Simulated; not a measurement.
## Calculated with an electronic-structure code: InSb, settings compared

input.yaml:

```yaml
crystal:
  lattice:
    - [0.0, 3.124204, 3.124204]
    - [3.124204, 0.0, 3.124204]
    - [3.124204, 3.124204, 0.0]
  atoms:
    - { symbol: In, position: [0.0, 0.0, 0.0] }
    - { symbol: Sb, position: [0.5, 0.5, 0.5] }
  symmetry: { tolerance: 0.0003 }
kpoints:
  mp_grid: { grid: [5, 5, 5], shift: [0, 0, 0] }
magnetization:
  spin_polarized: false
scf:
  occupations: { method: fermi_dirac }
hamiltonian:
  pseudopotentials: { kind: paw }
  xc: pbesol
basis:
  ecutwfc: 420
output:
  forces: true
  stress: true
  eigenvalues: true
  write_density: true
  write_potential: true
  elf: true
  volumetric_format: npy
relax:
  max_steps: 40
  cell: {}
```

Run with:

```bash
dft run input.yaml --threads 1 --pin off --max-ram 2560MiB --backend cpu --events-out ev --progress --plain --runs-dir out
```

Origin of the cell: a known structure type with other elements, at an estimated volume, so it need not be a known compound.

The smearing width isn't typed, so it takes its default of 0.1 eV.

Output of this run (shortened):

```
Pseudopotentials: kind: paw
Pseudopotential: In, paw, valence charge 13, recommended cutoff 420 eV (normal), In.paw
Pseudopotential: Sb, paw, valence charge 15, recommended cutoff 420 eV (normal), Sb.paw
Functional definition: PBEsol
  exchange = pbesol_x
  correlation = pbesol_c
Crystal: 2 atoms, lattice volume = 60.989 Å³
Basis set: ecut = 420 eV, 1243 PW (Γ), exchange–correlation on 60×60×60 points (8 copies of the dense FFT grid, shifted against one another)
Bands: 18, of which v1, the nominal top of the filled ones, is band 14 counted from 1 (13 counted from 0)
Symmetry: 48 space group operations
Space group: Fm-3m (ITA 225), of the structure as read, at distance tolerance 1.2e-3 Å
k-points: 10 of 125
[… 4 lines left out …]
Initial density: superposition of atomic densities (neutral atoms: chi_scale 0, normalization atom), corrected by the library's trained network
Functional: x = pbesol(κ = 0.804, μ = 0.123457), c = pbesol(β = 0.046)
SCF iter   1: F=—  HF=-11933.371505 eV  Δρ=3.25e-3  dr2=6.28e-3
SCF iter   2: F=—  HF=-11933.367847 eV  Δρ=1.90e-3  dr2=2.69e-3
SCF iter   3: F=—  HF=-11933.367100 eV  Δρ=6.53e-4  dr2=1.53e-4
SCF iter   4: F=—  HF=-11933.367097 eV  Δρ=4.17e-4  dr2=1.09e-4
SCF iter   5: F=—  HF=-11933.367059 eV  Δρ=1.43e-4  dr2=1.72e-5
SCF iter   6: F=—  HF=-11933.367055 eV  Δρ=2.28e-5  dr2=5.44e-7
SCF iter   7: F=-11933.367055 eV  HF=-11933.367055 eV  Δρ=6.27e-6  dr2=3.49e-8
relax step   1: F+E_penalty+E_count = -11933.367055 eV  Δ(F+E_penalty+E_count) = +0.000e0 eV  max|allowed force component| = 0.0 eV/Å  Δτ_max = 0.0000 Å  P = -4.292 GPa  Ω = 60.989 Å³  (7 SCF […]
relax step   2: F+E_penalty+E_count = -11933.445360 eV  Δ(F+E_penalty+E_count) = -7.831e-2 eV  max|allowed force component| = 0.0 eV/Å  Δτ_max = 0.0000 Å  P = +1.619 GPa  Ω = 53.731 Å³  energ […]
relax step   3: F+E_penalty+E_count = -11933.452402 eV  Δ(F+E_penalty+E_count) = -7.041e-3 eV  max|allowed force component| = 0.0 eV/Å  Δτ_max = 0.0000 Å  P = -0.263 GPa  Ω = 55.541 Å³  energ […]
relax step   4: F+E_penalty+E_count = -11933.452681 eV  Δ(F+E_penalty+E_count) = -2.796e-4 eV  max|allowed force component| = 0.0 eV/Å  Δτ_max = 0.0000 Å  P = -0.007 GPa  Ω = 55.281 Å³  energ […]
relax step   5: F+E_penalty+E_count = -11933.451469 eV  Δ(F+E_penalty+E_count) = +1.213e-3 eV  max|allowed force component| = 0.0 eV/Å  Δτ_max = 0.0000 Å  P = -0.011 GPa  Ω = 55.281 Å³  stress off target by 1.09e-2 GPa […]
SCF 5 converged in 7 iterations: F = -11933.451469 eV  dr2 = 3.84e-13
basis re-selected at this cell: Δ(F+E_penalty+E_count) = +1.213e-3 eV, ΔP = -0.004 GPa vs the last step (what re-selecting the basis moved, of the pressure what is left beyond the Pulay corre […]
SCF converged after 7 iterations
Free energy (F): -11933.451469 eV
Harris-Foulkes:  -11933.451469 eV  (|F-HF|=1.82e-12)
Internal energy: -11933.394423 eV  (E = F + TS)
E sigma→0 (E₀):  -11933.422946 eV
Entropy (-TS):   -0.057045 eV (-28.523 meV/atom)
Fermi energy:    9.922658 eV
--- Per-component energies (eV) ---
  E_band       = -190.489977
  E_kinetic    = 450.571115
  E_local      = -2670.739098  (includes V_loc(G=0)·N_el)
  E_nonlocal   = 732.193603
  E_hartree    = 1145.169895
  E_xc         = -351.376279
  E_vxc        = -197.012566  (∫ρ·V_xc dr)
  E_paw        = -8582.966366  (= ΣΔE_a)
  E_vpaw       = -795.842824  (= ΣTr[D̂ρ^β])
  E_aug_tail   = 0.000023  (compensation charges beyond the density's cutoff)
  E_ewald      = -2656.815076
  E_core_change = 0.567760  (= ΣΔE_core)
  E_smearing   = -0.057045  (= −TS)
  Σ components = -11933.451469   (vs F -11933.451469, Δ=0.00e0)
--- Forces (eV/Å), atoms counted from 1 ---
  atom   1  In    -0.000000     0.000000    -0.000000
  atom   2  Sb     0.000000    -0.000000    -0.000000
  max |Σ_I F_I| component: 0.0 eV/Å
--- Stress (GPa, compression-positive) ---
       -0.010856      -0.000000      -0.000000
       -0.000000      -0.010856      -0.000000
       -0.000000      -0.000000      -0.010856
  P = ⅓ Tr σ = -0.0109 GPa (-0.109 kbar)
--- Relaxed structure (4 steps of the walk, 4 accepted, 1 SCFs on fresh bases) ---
  F+E_penalty+E_count = -11933.451469 eV   max|allowed force component| = 0.0 eV/Å   (the final SCF, on the basis selected at the relaxed cell)
  cell:  # Å, volume = 55.2805 Å³
    - [0.0, 3.023528, 3.023528]
    - [3.023528, 0.0, 3.023528]
    - [3.023528, 3.023528, 0.0]
  atoms:
    - { symbol: In, position: [0.0, 0.0, 0.0] }
    - { symbol: Sb, position: [0.5, 0.5, 0.5] }
```

The same input was run again with these changes:

1. `scf.algorithm` default → density_mixing
2. `scf.n_extra_bands` default → 8; `scf.occupations.method` fermi_dirac → methfessel_paxton; `scf.occupations.width` default → 0.025
3. `hamiltonian.xc` pbesol → revpbe
4. `scf.occupations.method` fermi_dirac → tetrahedron

```
 run        end  SCF iterations  volume (Å³/atom)  max force component (eV/Å)  moment (μB)  ΔE(σ→0) (meV/atom)
base  converged              28             27.64                       0.000            –                   0
   1  converged              28             27.64                       0.000            –                0.00
   2  converged              23             27.59                       0.000            –                5.58
   3  converged              20             29.93                       0.000            –                   –
   4  converged              39             27.30                       0.000            –              -21.09
```

Energies are compared only where functional, datasets, charge and starting cell are the same.

Caveats of the base run: no spin-orbit coupling, though heavy elements are present; the k mesh is coarse if the cell is a metal; the relaxation held the start's symmetry, so the end may be a saddle point.

Run 3: forces of this functional can be a tenth off on datasets made under PBE.
Run 4: forces and stress under tetrahedra may miss the slope of the energy.

The base run took 8.9 s on 1 thread of Arm Neoverse N1 (shared host), peak memory 0.31 GiB, from the program's own first density.
